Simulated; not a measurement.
A plane-wave DFT run (scalar-relativistic PAW potentials unless the input names others): input and command.

```yaml
crystal:
  lattice:
    - [0.0, 3.2910173341, 3.2910173341]
    - [3.2910173341, 0.0, 3.2910173341]
    - [3.2910173341, 3.2910173341, 0.0]
  atoms:
    - { symbol: Se, position: [0.5, 0.5, 0.5], spin: 0.19 }
    - { symbol: Se, position: [0.75, 0.75, 0.75], spin: 0.19 }
    - { symbol: O, position: [0.125, 0.125, 0.125], spin: 1.52 }
    - { symbol: O, position: [0.625, 0.125, 0.125], spin: 1.52 }
    - { symbol: O, position: [0.125, 0.125, 0.625], spin: 1.52 }
    - { symbol: O, position: [0.125, 0.625, 0.125], spin: 1.52 }
kpoints:
  mp_grid: { grid: [10, 10, 10] }
hamiltonian:
  xc: pbe
scf:
  occupations: { method: gaussian, width: 0.025 }
output:
  forces: true
  eigenvalues: true
  stress: true
magnetization:
  spin_polarized: true
accuracy: medium
```

```bash
dft run input.yaml --threads 1 --pin off --max-ram 2560MiB --backend cpu --events-out ev --progress --plain --runs-dir out
```

Abridged log:
```
Pseudopotentials: kind: paw
Pseudopotential: Se, paw, valence charge 16, recommended cutoff 420 eV (normal)
Pseudopotential: O, paw, valence charge 6, recommended cutoff 420 eV (normal)
Functional definition: PBE
Crystal: 6 atoms, lattice volume = 71.289 Å³
Basis set: ecut = 420 eV, 1411 PW (Γ), exchange–correlation on 64×64×64 points (8 copies of the dense FFT grid, shifted against one another)
Bands: 38, of which v1, the nominal top of the filled ones, is band 28 counted from 1 (27 counted from 0)
Symmetry: 48 space group operations
Space group: Fd-3m (ITA 227), of the structure as read, at distance tolerance 4.1e-5 Å
Magnetic group: BNS 227.128 (UNI 1630), of the structure as read, at distance tolerance 4.1e-5 Å
k-points: 47 of 1000
Initial density: superposition of atomic densities (chi_scale 0.1, normalization cell, long waves kept (reshape's long-wave potential 0.04 eV rms))
Starting moments: Σ|m| = 6.46 μB on 6 of 6 sites
Initial wavefunctions: pseudopotential atomic-orbital guess
Functional: x = pbe(κ = 0.804, μ = 0.21951497), c = pbe(β = 0.06672455)
SCF iter   1: F=—  HF=-13188.970292 eV  |F-HF|=—  |Δ(HF+E_count)|=         —  Δρ=3.76e-2 (↑2.81e-2 ↓3.76e-2) dr2=3.55e0  dr2_m=3.05e-1  M=4.948 μB ∫|m|=5.023 μB  β_m=0.30  ethr=3.10e-3  ⟨swp⟩=8.5  Hψ=15484  notcnv=0
spin=Collinear: Kerker preconditioning applied to the charge; magnetization (m = ρ↑ − ρ↓) channel mixes plain (no charge-response kernel on spin).
SCF iter   2: F=—  HF=-13188.694973 eV  |F-HF|=—  |Δ(HF+E_count)|=   2.75e-1  Δρ=1.89e-2 (↑1.77e-2 ↓1.89e-2) dr2=7.15e-1  dr2_m=1.31e-1  M=5.249 μB ∫|m|=5.313 μB  β_m=0.30  ethr=3.10e-3  ⟨swp⟩=2.0  Hψ=4930  notcnv=0  defer=314
SCF iter   3: F=—  HF=-13188.661696 eV  |F-HF|=—  |Δ(HF+E_count)|=   3.33e-2  Δρ=1.43e-2 (↑1.17e-2 ↓1.43e-2) dr2=1.09e-1  dr2_m=7.58e-2  M=5.403 μB ∫|m|=5.466 μB  β_m=0.30  ethr=1.28e-3  ⟨swp⟩=2.0  Hψ=3869  notcnv=0  defer=314
SCF iter   4: F=—  HF=-13188.667302 eV  |F-HF|=—  |Δ(HF+E_count)|=   5.61e-3  Δρ=9.61e-3 (↑9.61e-3 ↓8.97e-3) dr2=3.84e-3  dr2_m=5.50e-2  M=5.438 μB ∫|m|=5.512 μB  β_m=0.30  ethr=1.95e-4  ⟨swp⟩=2.8  Hψ=6605  notcnv=0  defer=303
SCF iter   5: F=—  HF=-13188.685536 eV  |F-HF|=—  |Δ(HF+E_count)|=   1.82e-2  Δρ=7.34e-3 (↑7.34e-3 ↓7.21e-3) dr2=1.03e-3  dr2_m=3.36e-2  M=5.455 μB ∫|m|=5.535 μB  β_m=0.30  ethr=6.85e-6  ⟨swp⟩=2.0  Hψ=5802  notcnv=0  defer=302
SCF iter   6: F=—  HF=-13188.696909 eV  |F-HF|=—  |Δ(HF+E_count)|=   1.14e-2  Δρ=5.60e-3 (↑5.43e-3 ↓5.60e-3) dr2=2.33e-4  dr2_m=1.98e-2  M=5.450 μB ∫|m|=5.538 μB  β_m=0.30  ethr=1.84e-6  ⟨swp⟩=2.0  Hψ=6614  notcnv=0  defer=303
SCF iter   7: F=—  HF=-13188.703222 eV  |F-HF|=—  |Δ(HF+E_count)|=   6.31e-3  Δρ=4.50e-3 (↑4.18e-3 ↓4.50e-3) dr2=8.64e-5  dr2_m=1.23e-2  M=5.459 μB ∫|m|=5.551 μB  β_m=0.30  ethr=4.16e-7  ⟨swp⟩=2.1  Hψ=5958  notcnv=0  defer=297
SCF iter   8: F=—  HF=-13188.707066 eV  |F-HF|=—  |Δ(HF+E_count)|=   3.84e-3  Δρ=3.57e-3 (↑3.23e-3 ↓3.57e-3) dr2=1.22e-4  dr2_m=7.53e-3  M=5.464 μB ∫|m|=5.560 μB  β_m=0.30  ethr=1.54e-7  ⟨swp⟩=2.1  Hψ=6471  notcnv=0  defer=296
Mixer restart at iter 8: flushing history
spin-set hold released at iteration 8 (site moments contracting): the magnetisation degrees of freedom join the quasi-Newton model from the next iteration; the mixer history was flushed
SCF iter   9: F=—  HF=-13188.709405 eV  |F-HF|=—  |Δ(HF+E_count)|=   2.34e-3  Δρ=2.87e-3 (↑2.50e-3 ↓2.87e-3) dr2=1.53e-4  dr2_m=4.65e-3  M=5.467 μB ∫|m|=5.567 μB  β_m=0.65  ethr=1.54e-7  ⟨swp⟩=2.0  Hψ=5083  notcnv=0  defer=293
SCF iter  10: F=—  HF=-13188.713134 eV  |F-HF|=—  |Δ(HF+E_count)|=   3.73e-3  Δρ=4.85e-4 (↑2.37e-4 ↓4.85e-4) dr2=1.78e-4  dr2_m=5.42e-5  M=5.484 μB ∫|m|=5.594 μB  β_m=0.82  ethr=1.54e-7  ⟨swp⟩=3.5  Hψ=7586  notcnv=0  defer=287
SCF iter  11: F=—  HF=-13188.713127 eV  |F-HF|=—  |Δ(HF+E_count)|=   6.74e-6  Δρ=2.53e-4 (↑1.55e-4 ↓2.53e-4) dr2=1.02e-4  dr2_m=2.85e-6  M=5.482 μB ∫|m|=5.593 μB  β_m=0.70  ethr=1.54e-7  ⟨swp⟩=2.0  Hψ=4536  notcnv=0  defer=287
SCF iter  12: F=—  HF=-13188.713113 eV  |F-HF|=—  |Δ(HF+E_count)|=   1.42e-5  Δρ=6.38e-5 (↑5.55e-5 ↓6.38e-5) dr2=1.90e-5  dr2_m=1.57e-7  M=5.486 μB ∫|m|=5.596 μB  β_m=0.69  ethr=1.54e-7  ⟨swp⟩=2.2  Hψ=4354  notcnv=0  defer=287
SCF iter  13: F=—  HF=-13188.713098 eV  |F-HF|=—  |Δ(HF+E_count)|=   1.53e-5  Δρ=2.71e-5 (↑2.71e-5 ↓2.69e-5) dr2=2.45e-6  dr2_m=8.14e-8  M=5.485 μB ∫|m|=5.595 μB  β_m=0.85  ethr=3.40e-8  ⟨swp⟩=1.0  Hψ=3298  notcnv=0  defer=287
SCF iter  14: F=—  HF=-13188.713098 eV  |F-HF|=—  |Δ(HF+E_count)|=   2.46e-7  Δρ=6.80e-6 (↑6.19e-6 ↓6.80e-6) dr2=1.52e-7  dr2_m=2.39e-9  M=5.484 μB ∫|m|=5.595 μB  β_m=0.72  ethr=4.38e-9  ⟨swp⟩=2.0  Hψ=4759  notcnv=0  defer=287
SCF iter  15: F=-13188.713098 eV  HF=-13188.713098 eV  |F-HF|=1.70e-9  |Δ(HF+E_count)|=   9.24e-8  Δρ=2.51e-6 (↑2.51e-6 ↓2.43e-6) dr2=8.78e-9  dr2_m=1.71e-9  M=5.484 μB ∫|m|=5.595 μB  ethr=1.79e-10  ⟨swp⟩=9.4  Hψ=13468  notcnv=0
SCF 1 converged in 15 iterations: F = -13188.713098 eV  dr2 = 8.78e-9
SCF converged after 15 iterations
Magnetization: 5.4840 μB (30.7420 up, 25.2580 down)
Absolute magnetization: 5.5873 μB (∫|ρ↑−ρ↓|, with the PAW one-centre terms)
Spin contamination: 0.1335 ħ² per cell (⟨S²⟩ above its minimum at these occupations)
Per-site moments (μB) at R_I (Å): [(0.07067643, 1.12561656), (0.07067643, 1.12561656), (1.29670973, 0.95992902), (1.29670973, 0.95992902), (1.29670973, 0.95992902), (1.29670973, 0.95992902)]
Free energy (F): -13188.713098 eV
Harris-Foulkes:  -13188.713098 eV  (|F-HF|=1.70e-9)
Internal energy: -13188.711653 eV  (E = F + TS)
E sigma→0 (E₀):  -13188.712376 eV
Entropy (-TS):   -0.001445 eV (-0.241 meV/atom)
Fermi energy:    8.699164 eV
--- Forces (eV/Å), atoms counted from 1 ---
  atom   1  Se     0.00000000     0.00000000     0.00000000
  atom   2  Se     0.00000000     0.00000000     0.00000000
  atom   3  O      0.00000000     0.00000000     0.00000000
  atom   4  O      0.00000000     0.00000000     0.00000000
  atom   5  O      0.00000000     0.00000000     0.00000000
  atom   6  O      0.00000000     0.00000000     0.00000000
--- Stress (GPa, compression-positive) ---
       -0.143421       0.000000       0.000000
        0.000000      -0.143421       0.000000
        0.000000       0.000000      -0.143421
  P = ⅓ Tr σ = -0.1434 GPa (-1.434 kbar)
```

Apart from outputs, empty bands and the relaxation, which only the reference makes, the input differs from a reference run on usual settings in scf.occupations.width: 0.1 → 0.025; accuracy: not typed → "medium"; basis.ecutwfc: 420 → not typed. The reference, at the same geometry, ended its own course with pressure -0.01 GPa, largest force 0.000 eV/Å, no gap on the mesh. This run converged in 15 SCF iterations with an energy at zero smearing 0.01 meV/atom above the reference's, pressure -0.14 GPa, largest force 0.000 eV/Å, no gap on the mesh.

The run took 10 s on 1 thread of Intel(R) Xeon(R) 6975P-C (Granite Rapids) (shared host), peak memory 0.51 GiB.